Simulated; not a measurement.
## MnBiO₃, settings compared

The input file (plane waves):

```yaml
crystal:
  lattice:
    - [3.92272248, 0.0, 0.0]
    - [0.0, 3.92272248, 0.0]
    - [0.0, 0.0, 3.92272248]
  atoms:
    - { symbol: Mn, position: [0.0, 0.0, 0.0], spin: 3.5 }
    - { symbol: O, position: [0.5, 0.0, 0.0] }
    - { symbol: O, position: [0.0, 0.5, 0.0] }
    - { symbol: O, position: [0.0, 0.0, 0.5] }
    - { symbol: Bi, position: [0.5, 0.5, 0.5] }
kpoints:
  mp_grid: { grid: [5, 5, 5], shift: [0, 0, 0] }
magnetization:
  spin_polarized: true
scf:
  occupations: { method: fermi_dirac }
hamiltonian:
  pseudopotentials: { kind: paw }
  xc: pbesol
  hubbard:
    projectors: all-electron-ortho-atomic
    sites: [{ species: Mn, l: d, u_eff: 4.44 }]
basis:
  ecutwfc: 420
output:
  forces: true
  stress: true
  eigenvalues: true
  write_density: true
  write_potential: true
  elf: true
  volumetric_format: npy
```

Launch command:

```bash
dft run input.yaml --threads 1 --pin off --max-ram 2560MiB --backend cpu --events-out ev --progress --plain --runs-dir out
```

Origin of the cell: a known structure type with other elements, at an estimated volume, so it need not be a known compound.

The smearing width isn't typed, so it takes its default of 0.1 eV.

Output of this run (shortened):

```
Mn: projections on atomic orbitals take those of the free atom [Ne] 3s2 3p6 3d5 4s2, of charge +0.00 (hamiltonian.pseudopotentials.projection_atoms); the dataset's partial waves leave at most […]
O: projections on atomic orbitals take those of the free atom [He] 2s2 2p4, of charge +0.00 (hamiltonian.pseudopotentials.projection_atoms); the dataset's partial waves leave at most 1.9e-8 o […]
Bi: projections on atomic orbitals take those of the free atom [Xe 4f14] 5d10 6s2 6p3, of charge +0.00 (hamiltonian.pseudopotentials.projection_atoms); the dataset's partial waves leave at mo […]
Pseudopotentials: kind: paw
Pseudopotential: Mn, paw, valence charge 15, recommended cutoff 420 eV (normal), Mn.paw
Pseudopotential: O, paw, valence charge 6, recommended cutoff 420 eV (normal), O.paw
Pseudopotential: Bi, paw, valence charge 15, recommended cutoff 420 eV (normal), Bi.paw
Functional definition: PBEsol
  exchange = pbesol_x
  correlation = pbesol_c
Crystal: 5 atoms, lattice volume = 60.362 Å³
Basis set: ecut = 420 eV, 1189 PW (Γ), exchange–correlation on 54×54×54 points (8 copies of the dense FFT grid, shifted against one another)
Bands: 31, of which v1, the nominal top of the filled ones, is band 24 counted from 1 (23 counted from 0)
Symmetry: 48 space group operations
[… 13 lines left out …]
Initial density: superposition of atomic densities (chi_scale 0.1, normalization cell, long waves kept (reshape's long-wave potential 0.01 eV rms))
Starting moments: Σ|m| = 3.5 μB on 1 of 5 sites
Functional: x = pbesol(κ = 0.804, μ = 0.123457), c = pbesol(β = 0.046)
SCF iter   1: F=—  HF=-17792.381065 eV  Δρ=1.02e-1  dr2=1.99e1  dr2_m=3.32e-1  M=4.018 μB ∫|m|=4.087 μB
SCF iter   2: F=—  HF=-17790.004995 eV  Δρ=4.02e-2  dr2=1.82e0  dr2_m=4.17e-1  M=4.000 μB ∫|m|=4.216 μB  defer=5
SCF iter   3: F=—  HF=-17789.832828 eV  Δρ=1.52e-2  dr2=7.26e-1  dr2_m=8.80e-3  M=4.000 μB ∫|m|=4.279 μB  defer=7
SCF iter   4: F=—  HF=-17789.885412 eV  Δρ=9.70e-3  dr2=1.04e-1  dr2_m=2.15e-3  M=3.988 μB ∫|m|=4.310 μB  defer=10
SCF iter   5: F=—  HF=-17789.973547 eV  Δρ=5.86e-3  dr2=3.87e-2  dr2_m=1.64e-3  M=3.979 μB ∫|m|=4.310 μB  defer=10
[… 2 lines left out …]
SCF iter   8: F=—  HF=-17790.081443 eV  Δρ=5.39e-4  dr2=1.54e-4  dr2_m=7.57e-5  M=3.963 μB ∫|m|=4.334 μB  defer=10
SCF iter   9: F=—  HF=-17790.081474 eV  Δρ=2.45e-4  dr2=3.48e-5  dr2_m=9.00e-6  M=3.962 μB ∫|m|=4.336 μB  defer=10
SCF iter  10: F=—  HF=-17790.081482 eV  Δρ=2.76e-5  dr2=2.10e-7  dr2_m=2.31e-7  M=3.962 μB ∫|m|=4.337 μB  defer=10
SCF iter  11: F=—  HF=-17790.081482 eV  Δρ=2.32e-5  dr2=3.46e-7  dr2_m=7.29e-8  M=3.962 μB ∫|m|=4.338 μB
SCF iter  12: F=-17790.081482 eV  HF=-17790.081482 eV  Δρ=1.32e-6  dr2=1.64e-9  dr2_m=2.48e-10  M=3.962 μB ∫|m|=4.338 μB
SCF 1 converged in 12 iterations: F = -17790.081482 eV  dr2 = 1.64e-9
SCF converged after 12 iterations
Magnetization: 3.9622 μB (25.9811 up, 22.0189 down)
Absolute magnetization: 4.3521 μB (∫|ρ↑−ρ↓|, with the PAW one-centre terms)
Spin contamination: 0.1351 ħ² per cell (⟨S²⟩ above its minimum at these occupations)
Per-site moments (μB) at R_I (Å): [(3.461341, 0.809062), (-0.041420, 0.809062), (-0.041420, 0.809062), (-0.041420, 0.809062), (0.029685, 1.144186)]
Free energy (F): -17790.081482 eV
Harris-Foulkes:  -17790.081482 eV  (|F-HF|=1.56e-10)
Internal energy: -17790.054961 eV  (E = F + TS)
E sigma→0 (E₀):  -17790.068222 eV
Entropy (-TS):   -0.026522 eV (-5.304 meV/atom)
Fermi energy:    12.869166 eV
--- Per-component energies (eV) ---
  E_band       = -299.588452
  E_kinetic    = 1118.513483
  E_local      = -4250.890755  (includes V_loc(G=0)·N_el)
  E_nonlocal   = 957.799739
  E_hartree    = 1569.890844
  E_xc         = -480.461333
  E_vxc        = -567.833828  (∫ρ·V_xc dr)
  E_hubbard    = 1.918656  (on-site DFT+U / exact-exchange correction)
  E_vhub       = -7.456805  (the Hubbard potential's part of the band-sum identity)
  E_paw        = -12235.626131  (= ΣΔE_a)
  E_vpaw       = -689.508175  (= ΣTr[D̂ρ^β])
  E_aug_tail   = 0.006515  (compensation charges beyond the density's cutoff)
  E_ewald      = -4471.571245
  E_core_change = 0.365266  (= ΣΔE_core)
[… 5 lines left out …]
  atom   2  O      0.000000    -0.000000    -0.000000
  atom   3  O      0.000000     0.000000    -0.000000
  atom   4  O      0.000000     0.000000     0.000000
  atom   5  Bi     0.000000    -0.000000    -0.000000
  max |Σ_I F_I| component: 0.0 eV/Å
--- Stress (GPa, compression-positive) ---
       -4.863007       0.000000       0.000000
        0.000000      -4.863007       0.000000
        0.000000       0.000000      -4.863007
  P = ⅓ Tr σ = -4.8630 GPa (-48.630 kbar)
Occupation matrices written to <dir>
```

The same input was run again with these changes:

1. `kpoints.mp_grid.shift` [0, 0, 0] → [0.5, 0.5, 0.5]; `scf.mixing.preconditioner` default → ldos
2. `hamiltonian.hubbard` { projectors: all-electron-ortho-atomic, sites: [{ species: Mn, l: d, u_eff: 4.44 }] } → { sites: [{ species: Mn, l: d, u_eff: 1.0 }], double_counting: amf }
3. `scf.mixing.algorithm` default → anderson; `scf.mixing.beta` default → 0.3; `scf.mixing.ndim` default → 8
4. `kpoints.mp_grid.grid` [5, 5, 5] → [6, 6, 6]; `scf.mixing.algorithm` default → anderson; `scf.mixing.beta` default → 0.9; `scf.mixing.ndim` default → 8

```csv
run,end,SCF iterations,P (GPa),max force component (eV/Å),moment (μB),ΔE(σ→0) (meV/atom)
base,converged,12,-4.86,0.000,3.96,0
1,converged,11,-5.00,0.000,3.97,-13.02
2,converged,15,-11.81,0.000,3.38,–
3,converged,15,-4.86,0.000,3.96,0.00
4,converged,16,-4.88,0.000,3.97,-6.83
```

Energies are compared only where functional, datasets, charge and starting cell are the same.

Caveats of the base run: no spin-orbit coupling, though heavy elements are present; one start, so the magnetic state may not be the lowest; the k mesh is coarse if the cell is a metal.

The base run ran for 4.8 s of wall time on 1 CPU thread(s) of a shared host, from the program's own first density.
